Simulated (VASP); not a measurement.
# PbO: G0W0 on PBE

PbO, P4/nmm (no. 129), 4 atoms in the cell. PBE, GW; PAW potentials Pb_d_GW, O_GW (PBE set).

GW scheme: G0W0; Iterations: 1; Orbital cutoff (eV): 500; Response cutoff (eV): 200; Empty bands, in units of the plane waves under the response cutoff: 1.5; Frequency points: 96.

## Input

INCAR.step1:
```
PREC = Accurate
ENCUT = 500
ISMEAR = 0
SIGMA = 0.05
LASPH = True
LREAL = False
GGA = PE
ALGO = Normal
EDIFF = 1E-8
NELM = 150
LWAVE = True
LCHARG = False
```

INCAR.step2, as INCAR.step1 but for:
```
- ALGO = Normal
- NELM = 150
+ ALGO = Exact
+ NELM = 1
+ ISTART = 1
+ NBANDS = 788
+ LOPTICS = True
```

INCAR.step3:
```
PREC = Accurate
ENCUT = 500
ISMEAR = 0
SIGMA = 0.05
LASPH = True
LREAL = False
GGA = PE
ALGO = EVGW0
NBANDS = 788
NBANDSGW = 26
ENCUTGW = 200
NOMEGA = 96
PRECFOCK = Fast
ISTART = 1
LWAVE = False
LCHARG = False
NELMGW = 1
OMEGAMAX = 20
```

KPOINTS:
```
k-points
0
Gamma
  4 4 4
```

POSCAR:
```
PbO
1.0
    3.9900000000      0.0000000000      0.0000000000
    0.0000000000      3.9900000000      0.0000000000
    0.0000000000      0.0000000000      5.0100000000
Pb O
2 2
Direct
    0.5000000000      0.0000000000      0.7600000000
    0.0000000000      0.5000000000      0.2400000000
    0.5000000000      0.5000000000      0.0000000000
    0.0000000000      0.0000000000      0.0000000000
```

Commands (each step's output is kept before the next begins):
```
cat potpaw_PBE.64/Pb_d_GW/POTCAR potpaw_PBE.64/O_GW/POTCAR > POTCAR
cp INCAR.step1 INCAR
mpirun -np 4 vasp_std > vasp.out
cp INCAR.step2 INCAR
mpirun -np 4 vasp_std > vasp.out
cp INCAR.step3 INCAR
mpirun -np 4 vasp_std > vasp.out
```

## Result

- Quasiparticle gap on the mesh (eV): 1.70
- Gap of the starting point on the mesh (eV): 1.16
- Quasiparticle gap at the zone centre (eV): 3.06
- Starting gap at the zone centre (eV): 2.43
- Correction of the gap between the band edges on the mesh (eV): 0.55
- Shift of the valence top (eV): -0.95
- Shift of the conduction bottom (eV): -0.40
- Z of the valence top at the zone centre: 0.74

Levels near the gap:

| k point | band | start (eV) | quasiparticle (eV) |
|---|---|---|---|
| 0 0 0 | 19 | 0.75 | 0.06 |
| 0 0 0 | 20 | 0.84 | 0.26 |
| 0 0 0 | 21 | 0.84 | 0.26 |
| 0 0 0 | 22 | 2.39 | 1.44 |
| 0 0 0 | 23 | 4.82 | 4.50 |
| 0 0 0 | 24 | 7.94 | 7.76 |
| 0 0 0 | 25 | 7.94 | 7.76 |
| 0 0 0 | 26 | 8.01 | 7.56 |
| 0.5 0.5 0 | 19 | 0.73 | -0.44 |
| 0.5 0.5 0 | 20 | 0.73 | -0.44 |
| 0.5 0.5 0 | 21 | 1.45 | 0.94 |
| 0.5 0.5 0 | 22 | 1.45 | 0.94 |
| 0.5 0.5 0 | 23 | 3.55 | 3.15 |
| 0.5 0.5 0 | 24 | 3.55 | 3.15 |
| 0.5 0.5 0 | 25 | 7.66 | 7.21 |
| 0.5 0.5 0 | 26 | 7.66 | 7.21 |

Limits: spin-orbit coupling is left out, which can change the gap by several tenths of an eV or more with Pb.

VASP 6.6.1 took 2076 s on 4 cores (AMD EPYC 9R45 (Zen 5)), a shared host.
